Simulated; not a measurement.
## NbPbSe₄: from a trial structure to a relaxed crystal

Theory: DFT PBE, scalar-relativistic, plane waves, PAW.

NbPbSe₄ was placed on the sites of a reported HoCdCu4 cell (F-43m, No. 216), with Pb in place of Ho, Nb in place of Cd, Se in place of Cu, at a guessed volume.

Input of the last, converged step (default PAW datasets):

```yaml
crystal:
  lattice:
    - [0.0, 4.1328883756, 4.1328883756]
    - [4.1328883756, 0.0, 4.1328883756]
    - [4.1328883756, 4.1328883756, 0.0]
  atoms:
    - { symbol: Nb, position: [0.0, 0.0, 0.0], spin: 2.4 }
    - { symbol: Pb, position: [0.25, 0.25, 0.25] }
    - { symbol: Se, position: [0.62577, 0.12269, 0.62577] }
    - { symbol: Se, position: [0.62577, 0.62577, 0.12269] }
    - { symbol: Se, position: [0.62577, 0.62577, 0.62577] }
    - { symbol: Se, position: [0.12269, 0.62577, 0.62577] }
basis:
  ecutwfc: 420
kpoints:
  mp_grid: { grid: [8, 8, 8] }
hamiltonian:
  xc: pbe
scf:
  occupations: { method: gaussian, width: 0.1 }
output:
  forces: true
  stress: true
  eigenvalues: true
  populations: true
magnetization:
  spin_polarized: true
relax:
  adjacent_minimum: "off"
  f_tol: 0.01
  max_steps: 80
  cell: { stress_tol: 0.05 }
```

Launched as:

```bash
dft run input.yaml --threads 1 --pin off --max-ram 2560MiB --backend cpu --events-out ev --progress --plain --runs-dir out
```

The run took 4 min on 1 thread of Arm Neoverse V1, with other jobs on the host, peak memory 0.64 GiB.

End of the output:

```
SCF converged after 9 iterations
Magnetization: 2.4295 μB (46.7147 up, 44.2853 down)
Absolute magnetization: 2.6099 μB (∫|ρ↑−ρ↓|, with the PAW one-centre terms)
Spin contamination: 0.2006 ħ² per cell (⟨S²⟩ above its minimum at these occupations)
Per-site moments (μB) at R_I (Å): [(1.949959, 1.393110), (0.028108, 1.395611), (0.007386, 1.177367), (0.007386, 1.177367), (0.007386, 1.177367), (0.007386, 1.177367)]
Free energy (F): -38330.679878 eV
Harris-Foulkes:  -38330.679878 eV  (|F-HF|=7.28e-12)
Internal energy: -38330.652387 eV  (E = F + TS)
E sigma→0 (E₀):  -38330.666133 eV
Entropy (-TS):   -0.027491 eV (-4.582 meV/atom)
Fermi energy:    11.999847 eV
--- Per-component energies (eV) ---
  E_band       = -1524.953940
  E_kinetic    = 1146.656340
  E_local      = -10802.026343  (includes V_loc(G=0)·N_el)
  E_nonlocal   = -1903.032098
  E_hartree    = 5169.208952
  E_xc         = -808.585620
  E_vxc        = -732.129041  (∫ρ·V_xc dr)
  E_paw        = -21127.651626  (= ΣΔE_a)
  E_vpaw       = 427.161560  (= ΣTr[D̂ρ^β])
  E_aug_tail   = -0.002313  (compensation charges beyond the density's cutoff)
  E_ewald      = -10005.219678
  E_smearing   = -0.027491  (= −TS)
  E_closure    = 0.000000  (closes the sum)
  Σ components = -38330.679878   (vs F -38330.679878, Δ=0.00e0)
--- Forces (eV/Å), atoms counted from 1 ---
  atom   1  Nb     0.00000000     0.00000000     0.00000000
  atom   2  Pb     0.00000000     0.00000000     0.00000000
  atom   3  Se    -0.00183373     0.00183373    -0.00183373
  atom   4  Se    -0.00183373    -0.00183373     0.00183373
  atom   5  Se     0.00183373     0.00183373     0.00183373
  atom   6  Se     0.00183373    -0.00183373    -0.00183373
  max |Σ_I F_I| component: 1.65e-17 eV/Å
--- Stress (GPa, compression-positive) ---
       -0.023981       0.000000       0.000000
        0.000000      -0.023981       0.000000
        0.000000       0.000000      -0.023981
  P = ⅓ Tr σ = -0.0240 GPa (-0.240 kbar)
  k-point 0 ↑: bands = ["-44.1527", "-36.7289", "-36.7142", "-36.7142", "-36.7142", "-36.7002", "-36.7002", "-36.6956", "-36.6956", "-36.6956", "-36.6810", "-36.6810", "-36.6810", "-36.6261", "-36.6261", "-36.6261", "-36.6242", "-36.6242", "-36.6207", "-36.6207", "-36.6207", "-20.2712", "-20.2712", "-20.2712", "-5.1978", "-5.1978", "-5.1978", "-5.1881", "-5.1881", "-4.1258", "-0.4985", "-0.4985", "-0.4985", "3.5462", "4.4220", "6.0480", "6.0480", "6.0480", "7.4093", "7.4093", "10.9853", "10.9853", "10.9853", "12.5618", "12.5618", "12.7490", "12.7927", "12.7927", "12.7927", "12.7961", "12.7961", "12.7961", "14.0074", "14.0074", "14.0074", "19.6895", "19.9024"]
  k-point 1 ↑: bands = ["-44.1527", "-36.7284", "-36.7143", "-36.7140", "-36.7140", "-36.6999", "-36.6999", "-36.6959", "-36.6954", "-36.6954", "-36.6816", "-36.6816", "-36.6810", "-36.6261", "-36.6259", "-36.6259", "-36.6242", "-36.6242", "-36.6209", "-36.6209", "-36.6207", "-20.2714", "-20.2713", "-20.2713", "-5.1989", "-5.1975", "-5.1975", "-5.1884", "-5.1884", "-4.0543", "-0.7201", "-0.5104", "-0.5104", "3.5588", "4.4931", "6.1341", "6.1341", "6.3977", "7.4356", "7.4356", "10.6055", "10.9267", "10.9267", "12.2618", "12.2618", "12.4774", "12.5702", "12.5702", "12.8079", "13.1924", "13.1924", "13.3281", "13.8902", "13.9924", "13.9924", "18.8433", "19.5436"]
  k-point 2 ↑: bands = ["-44.1527", "-36.7271", "-36.7147", "-36.7136", "-36.7136", "-36.6991", "-36.6991", "-36.6967", "-36.6947", "-36.6947", "-36.6833", "-36.6833", "-36.6810", "-36.6261", "-36.6256", "-36.6256", "-36.6242", "-36.6242", "-36.6214", "-36.6214", "-36.6207", "-20.2716", "-20.2713", "-20.2713", "-5.2015", "-5.1971", "-5.1971", "-5.1889", "-5.1889", "-3.8528", "-1.2299", "-0.5384", "-0.5384", "3.4247", "4.9270", "6.3247", "6.3247", "7.1132", "7.5857", "7.5857", "10.3322", "10.5562", "10.5562", "11.9200", "11.9786", "11.9786", "12.2887", "12.2887", "12.5142", "12.8368", "13.4341", "13.4341", "14.3043", "14.3043", "15.3917", "17.2830", "19.0276"]
  k-point 28 ↓: bands = ["-43.0028", "-36.7136", "-36.7118", "-36.7044", "-36.7042", "-36.6942", "-36.6937", "-36.6898", "-36.6893", "-36.6856", "-36.6837", "-36.6806", "-36.6805", "-36.6304", "-36.6303", "-36.6293", "-36.6290", "-36.6284", "-36.6278", "-36.6268", "-36.6267", "-18.9558", "-18.9557", "-18.9555", "-5.2022", "-5.1986", "-5.1870", "-5.1849", "-5.1824", "-2.7878", "-2.5856", "-0.7552", "-0.7268", "3.1729", "6.5104", "6.7133", "6.7200", "8.6982", "8.7286", "8.9416", "9.1529", "9.1891", "11.0602", "11.3290", "11.6136", "12.1434", "12.4160", "12.9019", "13.3942", "13.7149", "13.7697", "14.3452", "14.4445", "15.0773", "15.1122", "17.3997", "18.4331"]
--- Relaxed structure (3 steps of the walk, 3 accepted, 1 SCFs on fresh bases) ---
  F+E_penalty+E_count = -38330.67987847 eV   max|allowed force component| = 1.834e-3 eV/Å   (the final SCF, on the basis selected at the relaxed cell)
  cell:  # Å, volume = 135.5056 Å³
    - [0.000000, 4.076703, 4.076703]
    - [4.076703, 0.000000, 4.076703]
    - [4.076703, 4.076703, 0.000000]
  atoms:
    - { symbol: Nb, position: [0.000000, 0.000000, 0.000000] }
    - { symbol: Pb, position: [0.25, 0.25, 0.25] }
    - { symbol: Se, position: [0.626233, 0.121300, 0.626233] }
    - { symbol: Se, position: [0.626233, 0.626233, 0.121300] }
    - { symbol: Se, position: [0.626233, 0.626233, 0.626233] }
    - { symbol: Se, position: [0.121300, 0.626233, 0.626233] }
--- Löwdin populations: 6 sites ---
  site symbol q [e]    m [muB]
     0     Nb     12.6294     2.3121
     1     Pb     13.8417     0.0370
     2     Se     16.0396     0.0084
     3     Se     16.0396     0.0084
     4     Se     16.0396     0.0084
     5     Se     16.0396     0.0084
  spilling = 0.004071 (of n_electrons = 91.000000)
```

Absolute energies hang on the potentials; compare differences alone.

The result has space group F-43m (No. 216). Around Nb lie 12 Se at 3.38 Å and 4 Pb at 3.53 Å; Pb is coordinated by 12 Se at 3.38 Å and 4 Nb at 3.53 Å; around Se lie 6 Se at 2.85–2.91 Å, 3 Nb at 3.38 Å and 3 Pb at 3.38 Å.

Against the elements it lies at 0.72 eV/atom. Formation energies are uncorrected and refer to the elements' standard structures at the same level.

The k mesh leaves about 4 meV/atom of noise in metals. Spin–orbit coupling is left out.

Symmetry constrained the relaxation, so the result can be a saddle point.